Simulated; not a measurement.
# SnGe3: the cost of one run

Computed with an electronic-structure code (DFT PBE, scalar-relativistic, plane waves, PAW, unless a step's input says otherwise).

1 further run of the same task is left out (it didn't finish).

## (1) The system as given

It takes space group P4/mmm (No. 123, tetragonal). The conventional cell has a = 4.578 Å, b = 4.578 Å, c = 4.101 Å, α = 90.00°, β = 90.00°, γ = 90.00°. Sn (site symmetry 4/mmm) is surrounded by 12 Ge at 3.07 to 3.24 Å. Around Ge (site symmetry mmm) lie 4 Sn at 3.07 Å and 8 Ge at 3.07 to 3.24 Å. Ge (site symmetry 4/mmm) has 8 Ge at 3.07 Å and 4 Sn at 3.24 Å as nearest neighbours.

Structure file:

```cif
data_structure
_symmetry_space_group_name_H-M 'P4/mmm'
_symmetry_Int_Tables_number 123
_cell_length_a 4.5775
_cell_length_b 4.5775
_cell_length_c 4.1007
_cell_angle_alpha 90.000
_cell_angle_beta 90.000
_cell_angle_gamma 90.000
_cell_volume 85.92
loop_
_atom_site_label
_atom_site_type_symbol
_atom_site_symmetry_multiplicity
_atom_site_Wyckoff_symbol
_atom_site_fract_x
_atom_site_fract_y
_atom_site_fract_z
_atom_site_occupancy
Sn1 Sn 1 a 0.00000 0.00000 0.00000 1
Ge1 Ge 2 e 0.00000 0.50000 0.50000 1
Ge2 Ge 1 c 0.50000 0.50000 0.00000 1
```

The start is an ordering of an alloy on its end members' structure types: elements ordered on the sites of the Sc type, Ge/Sn on Sc (P4/mmm, No. 123).

## (2) The guess as it stands, on a coarse mesh

input.yaml

```yaml
crystal:
  lattice:
    - [4.57752243, 0.0, 0.0]
    - [0.0, 4.57752243, 0.0]
    - [0.0, 0.0, 4.10068977]
  atoms:
    - { symbol: Sn, position: [0.0, 0.0, 0.0] }
    - { symbol: Ge, position: [0.0, 0.5, 0.5] }
    - { symbol: Ge, position: [0.5, 0.0, 0.5] }
    - { symbol: Ge, position: [0.5, 0.5, 0.0] }
basis:
  ecutwfc: 420
kpoints:
  mp_grid: { grid: [4, 4, 4] }
hamiltonian:
  xc: pbe
scf:
  occupations: { method: gaussian, width: 0.1 }
  lower_state_search: "off"
output:
  forces: true
  stress: true
  eigenvalues: true
```

On the command line:

```bash
$ dft run input.yaml --threads 1 --pin off --max-ram 2560MiB --backend cpu --events-out ev --progress --plain --runs-dir out
```

What time and memory should one allow on 1 thread of Arm Neoverse V2, shared host?

About 3.8 s, with a peak of 0.35 GiB.
